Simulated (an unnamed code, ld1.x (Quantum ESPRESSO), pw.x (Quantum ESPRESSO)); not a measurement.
## Mg (Z = 12): does the ultrasoft potential hold in the solid?

```json
{
  "Element": "magnesium (Mg)",
  "Generator": "ld1.x (Quantum ESPRESSO) 7.5",
  "Type": "ultrasoft",
  "Functional": "PBEsol",
  "Relativity": "scalar-relativistic",
  "Frozen core": "[Ne]",
  "Valence charge": "2",
  "Reference configuration": "3s2 3p0",
  "Partial waves": "3s (bound): rcut 1.95, rcutus 2.55 bohr; 3s channel at 0.05 Ry: rcut 1.95, rcutus 2.55 bohr; 3p (bound, empty): rcut 1.85, rcutus 2.45 bohr; 3p channel at 0.3 Ry: rcut 1.85, rcutus 2.45 bohr; 3d channel at -0.15 Ry: rcut 2.05, rcutus 2.55 bohr; 3d channel at 0.3 Ry: rcut 2.05, rcutus 2.55 bohr",
  "Local potential": "all-electron potential smoothed inside 2.40 bohr (lloc = -1)",
  "Core correction": "Bessel-smoothed model core, default radius (core density twice the valence density)",
  "Augmentation charge": "PSQ, inside the norm-conserving radii"
}
```

Atomic tests: cutoffs needed: 6 Ry and 6 Ry (the cutoffs (Ry, on a coarse ladder) from which the occupation-weighted sum of valence levels, in a spherical-Bessel basis at the reference potential, stays within 10 and 1 mRy of its value at 400 Ry); ghost test: no extra level below or beside the all-electron valence levels (s, p, d, f tested) (spherical-Bessel basis up to 400 Ry, 20 bohr box); largest excitation error: -12 meV (all-electron minus pseudo) for 3s0 3p1, out of 5 test configurations.

Crystal test: fcc Mg in pw.x 7.5, no spin, 13³ k-points, Fermi–Dirac smearing 0.01 Ry, cutoffs 40/320 Ry. The reference is all-electron LAPW (unnamed code) with the same functional, mesh and smearing; V0 and B0 come from Birch–Murnaghan fits to the pressures at five volumes. Errors are pseudo minus all-electron; Δ is the rms difference of the E(V) curves that follow from these fits, minima aligned, over ±6 % about the mean V0. Mesh and smearing are coarse, so the numbers serve the comparison and aren't converged zero-temperature values; the lattice is a test structure that the element need not adopt.

All-electron: a0 = 4.495 Å (V0 = 22.71 Å³/atom), B0 = 36.4 GPa.

Q: How far does the potential miss the all-electron equation of state?

A: mean pressure error (GPa): +0.03; a0 (Å): 4.496; a0 error (%): +0.03; B0 error (%): +0.6; Δ (meV/atom): 0.2.

```
V (Å³/atom)  P all-electron (GPa)  P pseudo (GPa)
     21.593                  2.02            2.08
     22.161                  0.93            0.97
     22.729                 -0.03           -0.00
     23.297                 -0.89           -0.86
     23.865                 -1.64           -1.62
```

Q: At the middle volume, how do free energy and pressure move when the wave cutoff is lowered (ecutrho held at 320 Ry)?

A:

```csv
cutoff (Ry),shift of F (meV/atom),shift of P (GPa)
18,+0.3,-0.00
24,+0.1,-0.00
32,+0.0,-0.00
```

Input at the middle volume:

```
&control
  calculation='scf', prefix='x', pseudo_dir='./', outdir='./tmp', tstress=.true., disk_io='none'
/
&system
  ibrav=0, nat=1, ntyp=1, ecutwfc=40, ecutrho=320, nbnd=8,
  occupations='smearing', smearing='fd', degauss=0.01
/
&electrons
  conv_thr=1e-09, mixing_beta=0.4, electron_maxstep=70
/
ATOMIC_SPECIES
Mg 1.0 Mg.UPF
CELL_PARAMETERS angstrom
  0.00000000 2.24827852 2.24827852
  2.24827852 0.00000000 2.24827852
  2.24827852 2.24827852 0.00000000
ATOMIC_POSITIONS crystal
Mg 0.0000 0.0000 0.0000
K_POINTS automatic
13 13 13 0 0 0
```

```bash
pw.x < Mg.scf.in > Mg.scf.out
```

Lines of the output:

```
Message from routine setup:
     using ibrav=0 with symmetry is DISCOURAGED, use correct ibrav instead
     lattice parameter (alat)  =       6.0085  a.u.
     unit-cell volume          =     153.3829 (a.u.)^3
     number of electrons       =         2.00
     number of Kohn-Sham states=            8
     kinetic-energy cutoff     =      40.0000  Ry
     charge density cutoff     =     320.0000  Ry
     scf convergence threshold =      1.0E-09
     Exchange-correlation= PBESOL
     number of k points=    84  Fermi-Dirac smearing, width (Ry)=  0.0100
     iteration #  1     ecut=    40.00 Ry     beta= 0.40
     total energy              =      -5.29104438 Ry
     estimated scf accuracy    <       0.00307702 Ry
     iteration #  2     ecut=    40.00 Ry     beta= 0.40
     total energy              =      -5.29087196 Ry
     estimated scf accuracy    <       0.00106756 Ry
     iteration #  3     ecut=    40.00 Ry     beta= 0.40
     total energy              =      -5.29088346 Ry
     estimated scf accuracy    <       0.00000099 Ry
     iteration #  4     ecut=    40.00 Ry     beta= 0.40
     total energy              =      -5.29088355 Ry
     estimated scf accuracy    <       0.00000007 Ry
     iteration #  5     ecut=    40.00 Ry     beta= 0.40
     total energy              =      -5.29088355 Ry
     estimated scf accuracy    <          1.5E-09 Ry
     iteration #  6     ecut=    40.00 Ry     beta= 0.40
     the Fermi energy is     3.6034 ev
!    total energy              =      -5.29088355 Ry
     estimated scf accuracy    <          8.5E-11 Ry
     smearing contrib. (-TS)   =      -0.00200146 Ry
     The total energy is F=E-TS. E is the sum of the following terms:
     one-electron contribution =       1.33979471 Ry
     hartree contribution      =       0.00302833 Ry
     xc contribution           =      -4.47342759 Ry
     ewald contribution        =      -2.15827755 Ry
     convergence has been achieved in   6 iterations
          total   stress  (Ry/bohr**3)                   (kbar)     P=       -0.02
     Message from routine punch:
     Nothing written, as per user request (disk_io='none')
```

The run at the middle volume (84 k-points, 6 iterations) took about 4.8 s on one core of a shared host (Neoverse-V2, 96 threads, 742 GiB, load 62).
